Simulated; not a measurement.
# Band table of CdCl$_{2}$

```yaml
crystal:
  lattice:
    - [1.91001, 1.10274, 6.22521]
    - [-1.91001, 1.10274, 6.22521]
    - [0.00000, -2.20549, 6.22521]
  atoms:
    - { symbol: Cd, position: [0.00000, 0.00000, 0.00000] }
    - { symbol: Cl, position: [0.74305, 0.74305, 0.74305] }
    - { symbol: Cl, position: [0.25695, 0.25695, 0.25695] }
```

The base volume is that of a database entry, with shape and atoms relaxed on PAW files at held volume, so it needn't be at zero pressure; the structure needn't be the stable phase, at rest or compressed.

All numbers are PBEsol results (scalar-relativistic) from the program, with a Γ-centred 9×9×9 k mesh, Fermi–Dirac smearing of 0.03 eV, no spin polarisation. Methods: LAPW: all electrons, basis error target 1 meV/atom.

Path points, in fractions of the reciprocal vectors: Γ (0.000, 0.000, 0.000), T (0.500, 0.500, 0.500), H2 (0.812, 0.188, 0.500), H0 (0.500, -0.188, 0.188), L (0.500, 0.000, 0.000), S0 (0.344, -0.344, 0.000), S2 (0.656, 0.000, 0.344), F (0.500, 0.000, 0.500). The distance column jumps between branches of the path. Levels in eV from the valence-band top; bands 13 to 28, counted from the lowest band of the run. The gap is 3.62 eV, the pressure 0.02 GPa.

```
# k(1/Å) point b13 b14 b15 b16 b17 b18 b19 b20 b21 b22 b23 b24 b25 b26 b27 b28
0.000 Γ -13.70 -13.02 -6.47 -6.47 -6.28 -6.01 -6.01 -2.91 -0.61 -0.61 -0.34 -0.05 -0.05 3.62 6.14 9.11
0.072 - -13.69 -13.02 -6.47 -6.47 -6.28 -6.01 -6.01 -2.89 -0.61 -0.61 -0.38 -0.05 -0.05 3.66 6.14 9.12
0.144 - -13.69 -13.04 -6.47 -6.47 -6.28 -6.01 -6.01 -2.85 -0.62 -0.62 -0.48 -0.04 -0.04 3.78 6.14 9.14
0.216 - -13.67 -13.05 -6.47 -6.47 -6.27 -6.01 -6.01 -2.79 -0.63 -0.63 -0.63 -0.03 -0.03 3.94 6.14 9.17
0.288 - -13.66 -13.07 -6.47 -6.47 -6.26 -6.01 -6.01 -2.71 -0.79 -0.64 -0.64 -0.02 -0.02 4.13 6.13 9.20
0.360 - -13.64 -13.09 -6.47 -6.47 -6.26 -6.01 -6.01 -2.63 -0.95 -0.65 -0.65 -0.01 -0.01 4.30 6.11 9.23
0.433 - -13.63 -13.11 -6.47 -6.47 -6.25 -6.01 -6.01 -2.56 -1.06 -0.66 -0.66 0.00 0.00 4.43 6.10 9.26
0.505 T -13.63 -13.11 -6.47 -6.47 -6.25 -6.01 -6.01 -2.53 -1.11 -0.66 -0.66 0.00 0.00 4.48 6.09 9.27
0.651 - -13.60 -13.11 -6.46 -6.45 -6.23 -6.01 -6.01 -2.58 -1.07 -0.76 -0.72 -0.13 -0.01 4.60 6.31 9.06
0.798 - -13.52 -13.10 -6.42 -6.41 -6.19 -6.03 -6.01 -2.73 -1.09 -0.99 -0.84 -0.37 -0.07 4.86 6.86 8.66
0.945 - -13.42 -13.09 -6.38 -6.33 -6.14 -6.05 -6.00 -2.93 -1.48 -1.23 -0.79 -0.50 -0.17 5.08 7.49 8.37
1.092 - -13.29 -13.08 -6.35 -6.25 -6.09 -6.06 -5.96 -3.14 -1.93 -1.48 -0.88 -0.45 -0.27 5.18 7.88 8.26
1.239 - -13.18 -13.07 -6.31 -6.19 -6.06 -6.04 -5.93 -3.30 -2.25 -1.73 -1.11 -0.35 -0.32 5.22 7.93 8.27
1.386 - -13.10 -13.06 -6.26 -6.17 -6.02 -6.01 -5.92 -3.38 -2.37 -1.96 -1.40 -0.32 -0.31 5.28 7.99 8.34
1.532 H2 -13.07 -13.06 -6.20 -6.17 -6.01 -6.00 -5.95 -3.38 -2.28 -2.09 -1.70 -0.34 -0.30 5.38 8.17 8.48
1.889 H0 -13.07 -13.06 -6.20 -6.17 -6.01 -6.00 -5.95 -3.38 -2.28 -2.09 -1.70 -0.34 -0.30 5.38 8.17 8.48
1.977 - -13.06 -13.06 -6.19 -6.17 -6.01 -6.00 -5.95 -3.36 -2.19 -2.11 -1.84 -0.37 -0.29 5.42 8.29 8.61
2.066 - -13.07 -13.06 -6.22 -6.17 -6.03 -5.98 -5.93 -3.34 -2.22 -2.06 -1.82 -0.40 -0.29 5.43 8.35 8.78
2.154 - -13.08 -13.07 -6.27 -6.20 -6.04 -5.95 -5.90 -3.31 -2.35 -1.95 -1.69 -0.39 -0.31 5.38 8.22 9.00
2.242 - -13.10 -13.07 -6.30 -6.24 -6.04 -5.93 -5.87 -3.30 -2.48 -1.80 -1.56 -0.34 -0.33 5.27 7.92 9.28
2.330 - -13.11 -13.07 -6.33 -6.27 -6.05 -5.90 -5.85 -3.29 -2.59 -1.65 -1.49 -0.37 -0.26 5.15 7.59 9.30
2.418 - -13.12 -13.07 -6.35 -6.30 -6.05 -5.88 -5.83 -3.28 -2.65 -1.53 -1.45 -0.40 -0.18 5.04 7.35 9.32
2.506 L -13.13 -13.07 -6.36 -6.31 -6.05 -5.88 -5.82 -3.28 -2.67 -1.48 -1.44 -0.42 -0.15 5.00 7.27 9.32
2.644 - -13.17 -13.05 -6.36 -6.30 -6.05 -5.89 -5.86 -3.24 -2.57 -1.44 -1.43 -0.40 -0.15 5.03 7.26 9.36
2.782 - -13.27 -13.04 -6.36 -6.29 -6.07 -5.95 -5.93 -3.15 -2.30 -1.41 -1.31 -0.35 -0.14 5.09 7.24 9.19
2.920 - -13.38 -13.03 -6.37 -6.30 -6.07 -6.06 -5.97 -3.04 -1.94 -1.26 -1.13 -0.31 -0.13 5.04 7.21 8.61
3.057 - -13.50 -13.02 -6.40 -6.35 -6.15 -6.05 -6.00 -2.95 -1.55 -0.94 -0.93 -0.29 -0.11 4.75 7.20 8.07
3.195 - -13.61 -13.02 -6.43 -6.41 -6.22 -6.03 -6.01 -2.92 -1.14 -0.76 -0.54 -0.27 -0.08 4.26 6.80 8.21
3.333 - -13.67 -13.02 -6.46 -6.46 -6.27 -6.01 -6.01 -2.91 -0.77 -0.65 -0.35 -0.15 -0.06 3.81 6.32 8.75
3.471 Γ -13.70 -13.02 -6.47 -6.47 -6.28 -6.01 -6.01 -2.91 -0.61 -0.61 -0.34 -0.05 -0.05 3.62 6.14 9.11
3.632 - -13.66 -13.02 -6.46 -6.45 -6.26 -6.02 -6.01 -2.91 -0.82 -0.68 -0.36 -0.17 -0.08 3.87 6.40 8.63
3.794 - -13.57 -13.02 -6.42 -6.38 -6.20 -6.04 -6.01 -2.93 -1.25 -1.00 -0.55 -0.20 -0.17 4.44 7.04 7.95
3.955 - -13.44 -13.02 -6.38 -6.28 -6.14 -6.05 -5.99 -2.99 -1.64 -1.52 -0.77 -0.39 -0.08 4.99 7.57 7.82
4.117 - -13.29 -13.03 -6.34 -6.21 -6.09 -6.03 -5.95 -3.11 -1.95 -1.90 -1.05 -0.57 -0.03 5.29 7.65 8.53
4.279 - -13.17 -13.04 -6.30 -6.17 -6.04 -6.00 -5.92 -3.24 -2.17 -2.08 -1.40 -0.62 -0.05 5.38 7.96 8.97
4.440 - -13.09 -13.05 -6.24 -6.16 -6.01 -6.00 -5.93 -3.33 -2.19 -2.12 -1.75 -0.52 -0.17 5.43 8.18 8.97
4.602 S0 -13.07 -13.06 -6.19 -6.17 -6.01 -6.00 -5.96 -3.38 -2.20 -2.17 -1.75 -0.34 -0.31 5.40 8.29 8.44
4.943 S2 -13.07 -13.06 -6.19 -6.17 -6.01 -6.00 -5.96 -3.38 -2.20 -2.17 -1.75 -0.34 -0.31 5.40 8.29 8.44
5.017 - -13.07 -13.06 -6.22 -6.17 -6.01 -5.98 -5.94 -3.39 -2.35 -2.10 -1.59 -0.36 -0.25 5.32 8.11 8.36
5.090 - -13.08 -13.07 -6.25 -6.20 -6.02 -5.96 -5.92 -3.40 -2.49 -2.01 -1.45 -0.37 -0.18 5.21 7.76 8.48
5.164 - -13.08 -13.07 -6.29 -6.23 -6.02 -5.94 -5.89 -3.40 -2.61 -1.89 -1.33 -0.33 -0.12 5.06 7.41 8.63
5.237 - -13.09 -13.08 -6.32 -6.26 -6.02 -5.91 -5.86 -3.41 -2.71 -1.77 -1.27 -0.24 -0.07 4.90 7.10 8.79
5.310 - -13.09 -13.09 -6.34 -6.29 -6.02 -5.89 -5.84 -3.41 -2.79 -1.66 -1.25 -0.14 -0.04 4.76 6.85 8.89
5.384 - -13.10 -13.09 -6.35 -6.31 -6.02 -5.88 -5.83 -3.41 -2.83 -1.59 -1.24 -0.06 -0.02 4.66 6.69 8.92
5.457 F -13.10 -13.09 -6.36 -6.31 -6.02 -5.88 -5.82 -3.41 -2.85 -1.56 -1.24 -0.03 -0.02 4.63 6.63 8.92
```

Time and hardware: the run behind this (3 atoms in its input) took 30 s of wall time on one thread of Intel Xeon 6975P-C (Granite Rapids), with a peak memory of 0.59 GiB. The command was `dft run input.yaml --threads 1 --pin off --max-ram 3072MiB --backend cpu --events-out ev --progress --plain --runs-dir out`. The host was shared, so the time is rough. The program was a development build.
